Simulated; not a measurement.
Single run: GaCo

input.yaml:

```yaml
crystal:
  lattice:
    - [2.793807, 0.0, 0.0]
    - [0.0, 2.793807, 0.0]
    - [0.0, 0.0, 3.423975]
  atoms:
    - { symbol: Co, position: [0.0, 0.0, 0.0] }
    - { symbol: Ga, position: [0.5, 0.5, 0.5] }
  symmetry: { tolerance: 0.0003 }
kpoints:
  mp_grid: { grid: [6, 6, 5], shift: [0, 0, 0] }
magnetization:
  noncollinear: true
  spin_orbit: true
scf:
  occupations: { method: cold, width: 0.1216 }
  mixing: { algorithm: broyden, beta: 0.2, ndim: 4, preconditioner: none }
hamiltonian:
  pseudopotentials: { kind: paw_fr }
  xc: r2scan
basis:
  ecutwfc: 500
output:
  forces: true
  stress: true
  eigenvalues: true
```

The command:

```bash
dft run input.yaml --threads 1 --pin off --max-ram 2560MiB --backend cpu --events-out ev --progress --plain --runs-dir out
```

Origin of the cell: a known structure type with other elements, at an estimated volume, so it need not be a known compound.

Output (shortened):

```
Pseudopotentials: kind: paw_fr
Pseudopotential: Co, paw_fr, valence charge 17, recommended cutoff 500 eV (meta_gga), Co.paw#standard-fr
Pseudopotential: Ga, paw_fr, valence charge 13, recommended cutoff 500 eV (meta_gga), Ga.paw#standard-fr
Functional definition: r2SCAN
  exchange = r2scan_x(k0 = k0, k1 = k1, a1 = a1)
  correlation = r2scan_c
non-collinear run that drives no moment, with spin-orbit: no starting moment large enough to seed its density (crystal.atoms[].spin), no starting occupations that ask for one, no magnetisatio […]
Crystal: 2 atoms, lattice volume = 26.725 Å³
Basis set: ecut = 500 eV, 661 PW (Γ), exchange–correlation on 96×96×100 points (64 copies of the dense FFT grid, shifted against one another)
Bands: 38, of which v1, the nominal top of the filled ones, is band 30 counted from 1 (29 counted from 0)
Symmetry: 16 space group operations + 16 with time reversal
[… 9 lines left out …]
Initial density: superposition of atomic densities (chi_scale 0.1, normalization cell, long waves kept (reshape's long-wave potential 0.00 eV rms))
Functional: x = r2scan, c = r2scan; τ floored in thin density (d = 2e-4 eV/Å³)
SCF iter   1: F=—  HF=-8918.512060 eV  Δρ=1.48e-1  dr2=5.61e0  dr2_τ=1.26e-2  dr2_m=0.00e0 (ungated)  |M|=0.00e0 ∫|m|=0.00e0 μB  defer=12
SCF iter   2: F=—  HF=-8918.131295 eV  S|Δr|=    0.00e0  Δρ=1.17e-1  dr2=1.93e0  dr2_τ=1.39e-3  dr2_m=0.00e0 (ungated)  |M|=0.00e0 ∫|m|=0.00e0 μB  defer=80  κ⁻¹=1.0e0(r=1)
SCF iter   3: F=—  HF=-8917.916721 eV  S|Δr|=    0.00e0  Δρ=3.19e-2  dr2=1.39e-1  dr2_τ=3.11e-3  dr2_m=0.00e0 (ungated)  |M|=0.00e0 ∫|m|=0.00e0 μB  defer=82  κ⁻¹=1.7e-3(r=2)
SCF iter   4: F=—  HF=-8917.904592 eV  S|Δr|=    0.00e0  Δρ=1.63e-2  dr2=1.87e-2  dr2_τ=2.55e-4  dr2_m=0.00e0 (ungated)  |M|=0.00e0 ∫|m|=0.00e0 μB  defer=82  κ⁻¹=5.1e-4(r=3)
SCF iter   5: F=—  HF=-8917.908636 eV  S|Δr|=    0.00e0  Δρ=8.83e-3  dr2=5.00e-3  dr2_τ=5.49e-5  dr2_m=0.00e0 (ungated)  |M|=0.00e0 ∫|m|=0.00e0 μB  defer=82  κ⁻¹=5.0e-5(r=4)
SCF iter   6: F=—  HF=-8917.912393 eV  S|Δr|=    0.00e0  Δρ=2.12e-3  dr2=3.61e-4  dr2_τ=7.56e-6  dr2_m=0.00e0 (ungated)  |M|=0.00e0 ∫|m|=0.00e0 μB  defer=82  κ⁻¹=4.9e-5(r=4)
SCF iter   7: F=—  HF=-8917.912581 eV  S|Δr|=    0.00e0  Δρ=1.30e-3  dr2=1.17e-4  dr2_τ=3.30e-6  dr2_m=0.00e0 (ungated)  |M|=0.00e0 ∫|m|=0.00e0 μB  defer=82  κ⁻¹=2.7e-4(r=4)
SCF iter   8: F=—  HF=-8917.912589 eV  S|Δr|=    0.00e0  Δρ=5.34e-4  dr2=3.63e-5  dr2_τ=4.11e-7  dr2_m=0.00e0 (ungated)  |M|=0.00e0 ∫|m|=0.00e0 μB  defer=82  κ⁻¹=1.4e-3(r=4)
SCF iter   9: F=—  HF=-8917.912593 eV  S|Δr|=    0.00e0  Δρ=3.09e-4  dr2=1.62e-5  dr2_τ=1.05e-7  dr2_m=0.00e0 (ungated)  |M|=0.00e0 ∫|m|=0.00e0 μB  defer=82  κ⁻¹=6.6e-4(r=4)
SCF iter  10: F=—  HF=-8917.912591 eV  S|Δr|=    0.00e0  Δρ=9.63e-5  dr2=6.36e-7  dr2_τ=4.06e-8  dr2_m=0.00e0 (ungated)  |M|=0.00e0 ∫|m|=0.00e0 μB  defer=82  κ⁻¹=1.8e-3(r=4)
SCF iter  11: F=—  HF=-8917.912591 eV  S|Δr|=    0.00e0  Δρ=7.57e-5  dr2=3.61e-7  dr2_τ=1.43e-8  dr2_m=0.00e0 (ungated)  |M|=0.00e0 ∫|m|=0.00e0 μB  defer=82  κ⁻¹=1.0e-3(r=4)
SCF iter  12: F=—  HF=-8917.912591 eV  S|Δr|=    0.00e0  Δρ=4.81e-5  dr2=1.45e-7  dr2_τ=2.70e-9  dr2_m=0.00e0 (ungated)  |M|=0.00e0 ∫|m|=0.00e0 μB  defer=82  κ⁻¹=6.4e-4(r=4)
SCF iter  13: F=—  HF=-8917.912591 eV  S|Δr|=    0.00e0  Δρ=3.43e-5  dr2=8.14e-8  dr2_τ=1.31e-9  dr2_m=0.00e0 (ungated)  |M|=0.00e0 ∫|m|=0.00e0 μB  κ⁻¹=1.0e-3(r=4)
SCF iter  14: F=-8917.912591 eV  HF=-8917.912591 eV  S|Δr|=    0.00e0  Δρ=6.37e-6  dr2=2.65e-9  dr2_τ=1.62e-10  dr2_m=0.00e0 (ungated)  |M|=0.00e0 ∫|m|=0.00e0 μB
SCF 1 converged in 14 iterations: F = -8917.912591 eV  dr2 = 2.65e-9
SCF converged after 14 iterations
Stability not checked: this state was not tested for a lower state beside it, because cold or Methfessel-Paxton smearing, or corrected tetrahedra, fill the levels in a way that the test cannot read (fill_not_monotonic; […]
Magnetization: |M| = 0.0000 μB,  M = (+0.0000, +0.0000, +0.0000) μB
Absolute magnetization: 0.0000 μB (∫|m|)
  site 0: m = (+0.0000, +0.0000, +0.0000) μB, |m| = 0.0000 μB  (R = 1.08 Å)
  site 1: m = (+0.0000, +0.0000, +0.0000) μB, |m| = 0.0000 μB  (R = 1.08 Å)
Free energy (F): -8917.912591 eV
Harris-Foulkes:  -8917.912591 eV  (|F-HF|=1.53e-9)
Internal energy: -8917.914527 eV  (E = F + TS)
E sigma→0 (E₀):  -8917.913237 eV
Entropy (-TS):   0.001935 eV (0.968 meV/atom)
Fermi energy:    14.184817 eV
--- Per-component energies (eV) ---
  E_band       = -307.823363
  E_kinetic    = 568.515460
  E_local      = -4739.786333  (includes V_loc(G=0)·N_el)
  E_nonlocal   = 889.674621
  E_hartree    = 2092.173183
  E_xc         = -218.241902
  E_vxc        = -287.304834  (∫ρ·V_xc dr)
  E_paw        = -3528.601142  (= ΣΔE_a)
  E_vpaw       = -941.143198  (= ΣTr[D̂ρ^β])
  E_aug_tail   = -0.000009  (compensation charges beyond the density's cutoff)
  E_vtau       = 17.873065  (kinetic-family band-sum trace: ∫τ·v_τ [+ j·A + Jᵃ·Aᵃ] dr)
  E_ewald      = -3980.713847
  E_core_change = -0.934559  (= ΣΔE_core)
  E_smearing   = 0.001935  (= −TS)
  Σ components = -8917.912591   (vs F -8917.912591, Δ=0.00e0)
--- Forces (eV/Å), atoms counted from 1 ---
  atom   1  Co    -0.000000     0.000000     0.000000
  atom   2  Ga     0.000000     0.000000     0.000000
  max |Σ_I F_I| component: 0.0 eV/Å
--- Stress (GPa, compression-positive) ---
      -17.127971       0.000000       0.000000
        0.000000     -17.127971       0.000000
        0.000000       0.000000     -25.548162
  P = ⅓ Tr σ = -19.9347 GPa (-199.347 kbar)
```

Caveats: the k mesh is coarse if the cell is a metal; the run holds no moments, so a magnetic state may lie lower.

The run took 13 s on 1 thread of AMD EPYC 9R14 (Zen 4), with other jobs on the host, peak memory 0.58 GiB, from the program's own first density.
